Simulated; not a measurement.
# Two self-consistent states of NiHO2

An SCF can end in more than one state. Here NiHO2, a structure type of another compound, with these elements put in, is run from each state found earlier: which lies lowest, and what else changes?

All numbers below are computed with an electronic-structure code (DFT, r2SCAN, plane waves, PAW).

### Step 1. The cell

The structure is orthorhombic, space group Cmc2_1 (No. 36). Conventional cell: a = 2.816 Å, b = 11.986 Å, c = 3.632 Å, α = 90.00°, β = 90.00°, γ = 90.00°. Around Ni (site symmetry m) lie 6 O at 1.78 to 1.91 Å. Around O (site symmetry m) lie 4 Ni at 1.78 to 1.91 Å. O (site symmetry m) is surrounded by 1 H at 0.91 Å. H (site symmetry m) is surrounded by 1 O at 0.91 Å.

As a file:

```
Ni O H
1.0
     2.81624    0.00000    0.00000
     1.40812   -5.99283    0.00000
     0.00000    0.00000   -3.63193
Ni O H
2 4 2
Direct
  0.68340 0.63320 0.75000
  0.31660 0.36680 0.25000
  0.29010 0.41980 0.76870
  0.70990 0.58020 0.26870
  0.08180 0.83640 0.76560
  0.91820 0.16360 0.26560
  0.02020 0.95960 0.61960
  0.97980 0.04040 0.11960
```

The states: A, Ni1 up, Ni2 up (collinear spin); B, Ni1 down, Ni2 up (collinear spin). Each run reads its own saved solution as saved_state.

### Step 2. Run from state A

The input, input.yaml:

```yaml
crystal:
  lattice:
    - [2.81623758, 0.0, 0.0]
    - [1.40811879, -5.99282851, 0.0]
    - [0.0, 0.0, -3.63192831]
  atoms:
    - { symbol: Ni, position: [0.6834, 0.6332, 0.75], spin: 2.0 }
    - { symbol: Ni, position: [0.3166, 0.3668, 0.25], spin: 2.0 }
    - { symbol: O, position: [0.2901, 0.4198, 0.7687] }
    - { symbol: O, position: [0.7099, 0.5802, 0.2687] }
    - { symbol: O, position: [0.0818, 0.8364, 0.7656] }
    - { symbol: O, position: [0.9182, 0.1636, 0.2656] }
    - { symbol: H, position: [0.0202, 0.9596, 0.6196] }
    - { symbol: H, position: [0.9798, 0.0404, 0.1196] }
  symmetry: { detect: false, time_reversal: true }
kpoints:
  mp_grid: { grid: [7, 7, 5], shift: [0, 0, 0] }
  band_path:
    path:
      - [0.0, 0.0, 0.0]
      - [0.0, -0.5, 0.0]
      - [-0.47239518, -0.73619759, 0.0]
      - [-0.52760482, -0.26380241, 0.0]
      - [0.0, 0.0, 0.0]
      - [0.0, 0.0, 0.5]
      - [-0.52760482, -0.26380241, 0.5]
      - [-0.47239518, -0.73619759, 0.5]
      - [0.0, -0.5, 0.5]
      - [0.0, -0.5, 0.0]
      - [0.0, 0.0, 0.0]
    npoints: 6
magnetization:
  spin_polarized: true
scf:
  occupations: { method: fermi_dirac }
  lower_state_search: "off"
  max_iter: 200
hamiltonian:
  pseudopotentials: { kind: paw }
  xc: r2scan
basis:
  ecutwfc: 500
  fft_grid_basis: typed
output:
  forces: true
  stress: true
  eigenvalues: true
  bader: true
  populations: true
  elf: true
  write_potential: true
  volumetric_format: npy
  dos:
    e_range: [-12, 8]
    de: 0.05
    projected: { site_lists: { H: [H], Ni: [Ni], O: [O] } }
checkpoint:
  read: saved_state
```

The program printed:

```text
Warning: RAYON_NUM_THREADS=1 ignored (pool sized by the plan → 1); use --threads N
Engine: dft, x86_64-unknown-linux-gnu
Pseudopotentials: kind: paw
Pseudopotential: Ni, paw, valence charge 18, recommended cutoff 500 eV (meta_gga), Ni.paw
Pseudopotential: O, paw, valence charge 6, recommended cutoff 500 eV (meta_gga), O.paw
Pseudopotential: H, paw, valence charge 1, recommended cutoff 500 eV (meta_gga), H.paw
Functional definition: r2SCAN
  parameter k0 = 0.174
  parameter k1 = 0.065
  parameter a1 = 4.9479
  exchange = r2scan_x(k0 = k0, k1 = k1, a1 = a1)
  correlation = r2scan_c
Crystal: 8 atoms, lattice volume = 61.297 Å³
Basis set: ecut = 500 eV, 1549 PW (Γ), exchange–correlation on 96×180×108 points (64 copies of the dense FFT grid, shifted against one another)
Bands: 41, of which v1, the nominal top of the filled ones, is band 31 counted from 1 (30 counted from 0)
Symmetry: 1 space group operations
k-points: 123 of 245 (time reversal used)
Non-local potential: Ni, projectors of the file, l = 0: 3, l = 1: 2, l = 2: 3, l = 3: 1
Non-local potential: O, projectors of the file, l = 0: 2, l = 1: 2, l = 2: 1
Non-local potential: H, projectors of the file, l = 0: 2, l = 1: 1
PAW form: soft (Blöchl's): semilocal exchange-correlation on the pseudo side does not see the compensation charge
PAW frozen core: Ni, regenerated for the run's functional (the file was generated under x = pbe(κ = 0.804, μ = 0.2195149727645171), c = pbe(β = 0.06672455060314922))
PAW frozen core: O, regenerated for the run's functional (the file was generated under x = pbe(κ = 0.804, μ = 0.2195149727645171), c = pbe(β = 0.06672455060314922))
PAW one-centre angular grid: Ni, 590 points (default); XC on 160 Gauss nodes
PAW one-centre angular grid: O, 302 points (default); XC on 160 Gauss nodes
PAW one-centre angular grid: H, 302 points (default); XC on 160 Gauss nodes
Initial density: read from a saved state, or passed on in memory by an earlier SCF of this step, an earlier step, the calling program or the single point that the run made first
Starting moments: Σ|m| = 4 μB on 2 of 8 sites; this step starts from the density that it was given
Initial wavefunctions: pseudopotential atomic-orbital guess
Functional: x = r2scan, c = r2scan; τ floored in thin density (d = 2e-4 eV/Å³)
iter 1 solved again at ethr=1.18e-4 eV; its pass at ethr=3.10e-3 eV (dr2=7.30e-2 eV) is discarded
SCF iter   1: F=-13993.763407 eV  HF=-13992.307295 eV  |F-HF|=1.46e0  |Δ(HF+E_count)|=         —  Δρ=3.44e-2 (↑1.45e-2 ↓3.44e-2)  dr2=7.30e-2  dr2_τ=1.20e-2  dr2_m=1.00e-1  M=2.000 μB ∫|m|=2.138 μB  β_m=0.30  ethr=1.18e-4  ⟨swp⟩=2.0  Hψ=58472  notcnv=0
preconditioner: auto → Kerker (q_TF=auto, 2.733 Å⁻¹)  [metal: Δε(μ)=0.018 eV  Ē_g=16.275 eV  σ=0.100 eV  W_gap=0.04  n_scr=22 (ndim 8)  ℏωp=32.2 eV  f_vac=0.139  D(μ)=2.27/eV (n_scr^D=14)]
spin=Collinear: Kerker preconditioning applied to the charge; magnetization (m = ρ↑ − ρ↓) channel mixes plain (no charge-response kernel on spin).
SCF iter   2: F=-13993.788502 eV  HF=-13993.322083 eV  |F-HF|=4.66e-1  |Δ(HF+E_count)|=    1.01e0  Δρ=2.45e-2 (↑1.04e-2 ↓2.45e-2)  dr2=3.70e-2  dr2_τ=7.57e0  dr2_m=5.00e-2  M=2.000 μB ∫|m|=2.149 μB  β_m=1.00  ethr=1.18e-4  ⟨swp⟩=2.3  Hψ=20586  notcnv=0  κ⁻¹=1.0e0(r=1)
SCF iter   3: F=-13993.816383 eV  HF=-13993.815663 eV  |F-HF|=7.19e-4  |Δ(HF+E_count)|=   4.94e-1  Δρ=2.26e-3 (↑1.46e-3 ↓2.26e-3)  dr2=3.03e-3  dr2_τ=1.72e-4  dr2_m=4.46e-4  M=2.000 μB ∫|m|=2.126 μB  β_m=0.30  ethr=5.97e-5  ⟨swp⟩=3.1  Hψ=22571  notcnv=0  κ⁻¹=1.3e-2(r=2)
SCF iter   4: F=-13993.818187 eV  HF=-13993.816982 eV  |F-HF|=1.20e-3  |Δ(HF+E_count)|=   1.32e-3  Δρ=1.51e-3 (↑1.00e-3 ↓1.51e-3)  dr2=9.63e-4  dr2_τ=7.40e-5  dr2_m=2.47e-4  M=2.000 μB ∫|m|=2.126 μB  β_m=0.30  ethr=4.88e-6  ⟨swp⟩=2.3  Hψ=14741  notcnv=0  defer=4  κ⁻¹=9.3e-3(r=3)
SCF iter   5: F=-13993.818692 eV  HF=-13993.818471 eV  |F-HF|=2.22e-4  |Δ(HF+E_count)|=   1.49e-3  Δρ=7.68e-4 (↑5.32e-4 ↓7.68e-4)  dr2=2.98e-4  dr2_τ=9.75e-6  dr2_m=1.40e-4  M=2.000 μB ∫|m|=2.126 μB  β_m=0.30  ethr=1.55e-6  ⟨swp⟩=2.4  Hψ=18460  notcnv=0  defer=4  κ⁻¹=1.2e-3(r=4)
SCF iter   6: F=-13993.818759 eV  HF=-13993.818687 eV  |F-HF|=7.22e-5  |Δ(HF+E_count)|=   2.16e-4  Δρ=5.89e-4 (↑4.08e-4 ↓5.89e-4)  dr2=2.11e-4  dr2_τ=4.88e-6  dr2_m=7.93e-5  M=2.000 μB ∫|m|=2.126 μB  β_m=1.20  ethr=4.81e-7  ⟨swp⟩=1.0  Hψ=11049  notcnv=0  defer=4
Mixer restart at iter 6: flushing history
spin-set hold released at iteration 6 (site moments contracting): the magnetisation degrees of freedom join the quasi-Newton model from the next iteration; the mixer history was flushed
SCF iter   7: F=-13993.818871 eV  HF=-13993.818887 eV  |F-HF|=1.53e-5  |Δ(HF+E_count)|=   1.99e-4  Δρ=2.36e-4 (↑2.36e-4 ↓2.16e-4)  dr2=9.48e-5  dr2_τ=2.03e-6  dr2_m=5.11e-6  M=2.000 μB ∫|m|=2.125 μB  β_m=1.20  ethr=3.40e-7  ⟨swp⟩=2.0  Hψ=17635  notcnv=0  defer=4  κ⁻¹=1.0e0(r=1)
SCF iter   8: F=-13993.818876 eV  HF=-13993.818898 eV  |F-HF|=2.13e-5  |Δ(HF+E_count)|=   1.13e-5  Δρ=1.67e-4 (↑1.67e-4 ↓1.53e-4)  dr2=6.82e-5  dr2_τ=7.06e-7  dr2_m=1.11e-6  M=2.000 μB ∫|m|=2.125 μB  β_m=1.20  ethr=1.53e-7  ⟨swp⟩=1.0  Hψ=10067  notcnv=0  defer=4  κ⁻¹=1.1e-1(r=2)
SCF iter   9: F=-13993.818890 eV  HF=-13993.818908 eV  |F-HF|=1.82e-5  |Δ(HF+E_count)|=   1.01e-5  Δρ=1.17e-4 (↑1.17e-4 ↓9.57e-5)  dr2=4.08e-5  dr2_τ=2.78e-7  dr2_m=1.03e-6  M=2.000 μB ∫|m|=2.125 μB  β_m=1.20  ethr=1.10e-7  ⟨swp⟩=1.0  Hψ=10065  notcnv=0  defer=4  κ⁻¹=5.1e-2(r=3)
SCF iter  10: F=-13993.818907 eV  HF=-13993.818912 eV  |F-HF|=5.70e-6  |Δ(HF+E_count)|=   4.53e-6  Δρ=4.92e-5 (↑4.92e-5 ↓4.60e-5)  dr2=1.03e-5  dr2_τ=8.64e-8  dr2_m=1.85e-7  M=2.000 μB ∫|m|=2.125 μB  β_m=1.20  ethr=6.58e-8  ⟨swp⟩=2.4  Hψ=16470  notcnv=0  defer=4  κ⁻¹=1.5e-2(r=4)
SCF iter  11: F=-13993.818910 eV  HF=-13993.818909 eV  |F-HF|=1.04e-6  |Δ(HF+E_count)|=   3.09e-6  Δρ=5.66e-5 (↑5.66e-5 ↓5.63e-5)  dr2=4.34e-6  dr2_τ=1.06e-7  dr2_m=5.25e-9  M=2.000 μB ∫|m|=2.126 μB  β_m=1.20  ethr=1.66e-8  ⟨swp⟩=2.3  Hψ=14850  notcnv=0  defer=4  κ⁻¹=2.5e-3(r=5)
SCF iter  12: F=-13993.818911 eV  HF=-13993.818911 eV  |F-HF|=4.12e-7  |Δ(HF+E_count)|=   1.62e-6  Δρ=2.64e-5 (↑2.58e-5 ↓2.64e-5)  dr2=1.33e-6  dr2_τ=2.54e-8  dr2_m=2.09e-8  M=2.000 μB ∫|m|=2.126 μB  β_m=1.20  ethr=7.00e-9  ⟨swp⟩=1.1  Hψ=10828  notcnv=0  defer=4  κ⁻¹=1.4e-3(r=6)
SCF iter  13: F=-13993.818912 eV  HF=-13993.818911 eV  |F-HF|=2.02e-7  |Δ(HF+E_count)|=   5.14e-7  Δρ=1.54e-5 (↑1.50e-5 ↓1.54e-5)  dr2=3.68e-7  dr2_τ=4.85e-9  dr2_m=1.57e-9  M=2.000 μB ∫|m|=2.126 μB  β_m=1.20  ethr=2.14e-9  ⟨swp⟩=2.2  Hψ=15368  notcnv=0  defer=4  κ⁻¹=1.8e-4(r=7)
SCF iter  14: F=-13993.818912 eV  HF=-13993.818912 eV  |F-HF|=9.20e-8  |Δ(HF+E_count)|=   1.54e-7  Δρ=9.52e-6 (↑9.40e-6 ↓9.52e-6)  dr2=1.56e-7  dr2_τ=2.25e-9  dr2_m=6.75e-10  M=2.000 μB ∫|m|=2.126 μB  β_m=1.20  ethr=5.93e-10  ⟨swp⟩=1.0  Hψ=10062  notcnv=0  defer=4  κ⁻¹=1.1e-4(r=8)
SCF iter  15: F=-13993.818912 eV  HF=-13993.818912 eV  |F-HF|=1.73e-8  |Δ(HF+E_count)|=   9.65e-8  Δρ=3.75e-6 (↑3.75e-6 ↓3.71e-6)  dr2=2.15e-8  dr2_τ=4.02e-10  dr2_m=1.80e-10  M=2.000 μB ∫|m|=2.126 μB  ethr=1.61e-10  ⟨swp⟩=9.5  Hψ=70350  notcnv=0
SCF 1 converged in 15 iterations: F = -13993.818912 eV  dr2 = 2.15e-8
NSCF: frozen V_eff on 61 k-points
this state was not tested for a lower state beside it, because the mixer in use, unlike msr1, does not test its closes by its own steps (another_mixer; see scf.mixing.algorithm and scf.lower_state_search)
SCF converged after 15 iterations
Magnetization: 1.9998 μB (31.9999 up, 30.0001 down)
Absolute magnetization: 2.1261 μB (∫|ρ↑−ρ↓|, with the PAW one-centre terms)
Spin contamination: 0.0961 ħ² per cell (⟨S²⟩ above its minimum at these occupations)
Per-site moments (μB) at R_I (Å): [(0.8941700457592905, 0.732875767561219), (0.8941693452142361, 0.7328757675612189), (0.013459266246456277, 0.7328757675612189), (0.013460222026624648, 0.732875767561219), (0.019009606111245022, 0.37496420334424263), (0.019009972393248267, 0.3749642033442429), (0.0007941702559421668, 0.37496420334424263), (0.0007941679447429363, 0.3749642033442429)]
Free energy (F): -13993.818912 eV
Harris-Foulkes:  -13993.818912 eV  (|F-HF|=1.73e-8)
Internal energy: -13993.743694 eV  (E = F + TS)
E sigma→0 (E₀):  -13993.781303 eV
Entropy (-TS):   -0.075218 eV (-9.402 meV/atom)
Fermi energy:    9.674781 eV
--- Per-component energies (eV) ---
  E_band       = -982.934862
  E_kinetic    = 1297.894576
  E_local      = -12327.552674  (includes V_loc(G=0)·N_el)
  E_nonlocal   = 1470.462330
  E_hartree    = 5229.059970
  E_xc         = -470.218491
  E_vxc        = -682.618829  (∫ρ·V_xc dr)
  E_paw        = -3918.351059  (= ΣΔE_a)
  E_vpaw       = -1244.370966  (= ΣTr[D̂ρ^β])
  E_aug_tail   = 0.004066  (compensation charges beyond the density's cutoff)
  E_vtau       = 45.132846  (kinetic-family band-sum trace: ∫τ·v_τ [+ j·A + Jᵃ·Aᵃ] dr)
  E_ewald      = -5274.314511
  E_core_change = -0.727901  (= ΣΔE_core)
  E_smearing   = -0.075218  (= −TS)
  E_closure    = 0.000000  (closes the sum)
  Σ components = -13993.818912   (vs F -13993.818912, Δ=0.00e0)
--- Forces (eV/Å), atoms counted from 1 ---
  atom   1  Ni     0.00000628    -0.77758164    -1.34811640
  atom   2  Ni    -0.00000488     0.77757807    -1.34811013
  atom   3  O      0.00001853     0.43678302     1.40967956
  atom   4  O     -0.00001706    -0.43678553     1.40968897
  atom   5  O     -0.00000327     2.08059153    -2.71409611
  atom   6  O      0.00000163    -2.08060141    -2.71412332
  atom   7  H     -0.00000178    -2.99861900     2.65256356
  atom   8  H     -0.00000243     2.99863508     2.65256572
  max |Σ_I F_I| component: 5.18e-5 eV/Å
--- Stress (GPa, compression-positive) ---
       24.292824       0.000007       0.000019
       -0.000136      29.314414       0.000085
       -0.000028       0.000096      34.925110
  P = ⅓ Tr σ = 29.5108 GPa (295.108 kbar)
--- Band table (eV; the first three rows and the last of 246) ---
  k-point 0 ↑: bands = ["-99.4723", "-99.4678", "-58.4008", "-58.3781", "-58.3628", "-58.3505", "-58.3025", "-58.2850", "-13.1859", "-11.8734", "-11.6505", "-10.4007", "0.4953", "0.5030", "1.6443", "2.8221", "3.3431", "3.5593", "3.7825", "5.1738", "5.5332", "5.9824", "6.0212", "6.0873", "6.5863", "6.6851", "6.9991", "7.1973", "7.7606", "8.0457", "8.3115", "8.7195", "9.8031", "10.2843", "14.9967", "18.6549", "20.3168", "21.8422", "22.6731", "23.4784", "23.7144"]
  k-point 1 ↑: bands = ["-99.4718", "-99.4682", "-58.3997", "-58.3815", "-58.3616", "-58.3516", "-58.3000", "-58.2861", "-12.9962", "-11.7451", "-11.7134", "-10.4924", "0.2419", "0.4146", "1.4314", "2.8287", "3.2628", "3.5934", "3.7717", "4.3229", "5.3857", "5.6985", "5.7252", "6.0564", "6.7241", "6.8286", "6.9917", "7.4709", "7.4934", "7.6685", "9.1684", "9.9191", "9.9328", "10.2987", "15.7591", "19.1793", "20.2408", "20.9302", "22.5861", "23.4954", "24.6433"]
  k-point 2 ↑: bands = ["-99.4707", "-99.4694", "-58.3957", "-58.3889", "-58.3584", "-58.3546", "-58.2946", "-58.2894", "-12.5363", "-12.0537", "-11.2919", "-10.8053", "0.0185", "0.1941", "1.4407", "2.3069", "2.8953", "3.0680", "3.8629", "3.9220", "5.2571", "5.3475", "5.5921", "5.6846", "6.7684", "6.8105", "7.4572", "7.6559", "7.7430", "7.8465", "10.1175", "10.1819", "10.3029", "10.6237", "17.2870", "18.9581", "20.2948", "20.3675", "22.8885", "23.2160", "25.4498"]
  k-point 122 ↓: bands = ["-97.6386", "-97.6377", "-56.7850", "-56.7804", "-56.6023", "-56.5999", "-56.4841", "-56.4804", "-12.1874", "-11.4065", "-10.9803", "-10.6746", "1.0462", "1.1740", "1.8251", "2.5017", "3.0359", "3.3993", "3.6659", "4.0387", "5.1220", "5.6833", "5.9333", "6.1398", "7.3018", "7.3997", "7.5405", "7.6610", "7.8634", "8.0901", "11.1254", "11.2845", "11.6735", "11.8376", "19.0107", "20.2750", "20.8800", "22.1033", "22.9538", "23.3252", "23.9375"]
--- Löwdin populations: 8 sites ---
  site symbol       q [e]    m [muB]
     0     Ni     16.6946     0.8798
     1     Ni     16.6946     0.8798
     2      O      6.7786     0.0442
     3      O      6.7786     0.0442
     4      O      6.7755     0.0683
     5      O      6.7755     0.0683
     6      H      0.6074     0.0013
     7      H      0.6074     0.0013
  spilling = 0.004641 (of n_electrons = 62.000000)
--- Bader charges: 8 sites ---
  site symbol  charge [e]  shift [e]    m [muB]
     0     Ni      1.4929     0.0161     0.9345
     1     Ni      1.4929     0.0161     0.9345
     2      O     -0.9676     0.0108     0.0152
     3      O     -0.9676     0.0108     0.0152
     4      O     -1.1630     0.0000     0.0480
     5      O     -1.1630     0.0000     0.0480
     6      H      0.6377     0.0054     0.0022
     7      H      0.6377     0.0054     0.0022
  estimated error of the sums over rays = 2.8e-4 e
```

It took 3.4 min on 1 thread of an x86-64 CPU, shared host; peak memory 0.89 GiB.

### Step 3. State A: levels and charges

Counts of states in windows (eV from the Fermi level; tetrahedra), total and projected:

```
from    to  total    up  down  Ni d   O p
-8.0  -7.0   2.66  1.51  1.15  0.82  1.69
-7.0  -6.0   4.16  2.35  1.81  1.46  2.53
-6.0  -5.0   4.79  2.04  2.75  1.32  3.29
-5.0  -4.0   3.60  1.68  1.93  1.02  2.48
-4.0  -3.0   3.96  1.82  2.13  1.41  2.45
-3.0  -2.0   6.84  4.38  2.47  5.22  1.48
-2.0  -1.0   5.27  1.75  3.52  3.46  1.68
-1.0   0.0   1.67  1.66  0.01  0.82  0.76
 0.0   1.0   1.96  1.82  0.14  0.88  1.02
 1.0   2.0   1.96  0.22  1.74  1.29  0.54
 2.0   3.0   2.12  0.00  2.12  1.28  0.77
 3.0   4.0   0.00  0.00  0.00  0.00  0.00
 4.0   5.0   0.00  0.00  0.00  0.00  0.00
```

By element, from the tables in the log (a charge is positive for electrons lost): Löwdin charges also hold the electrons that the projection spills.

```
element  atoms  Bader charge (e)  Bader volume (Å³)  Löwdin charge (e)  Bader moment, size (μB)
     Ni      2             +1.49                6.8              +1.30                     0.93
      O      4    -1.16 to -0.97        9.6 to 12.8     -0.78 to -0.77             0.02 to 0.05
      H      2             +0.64                1.4              +0.39                     0.00
```

Löwdin charges rest on a small set of atomic orbitals that misses 0.5 % of the electrons, so they need not add up to the cell's charge and can differ from Bader's even in sign.

The main site moments: Ni1 up, Ni2 up.

[end of part 1 of 2]
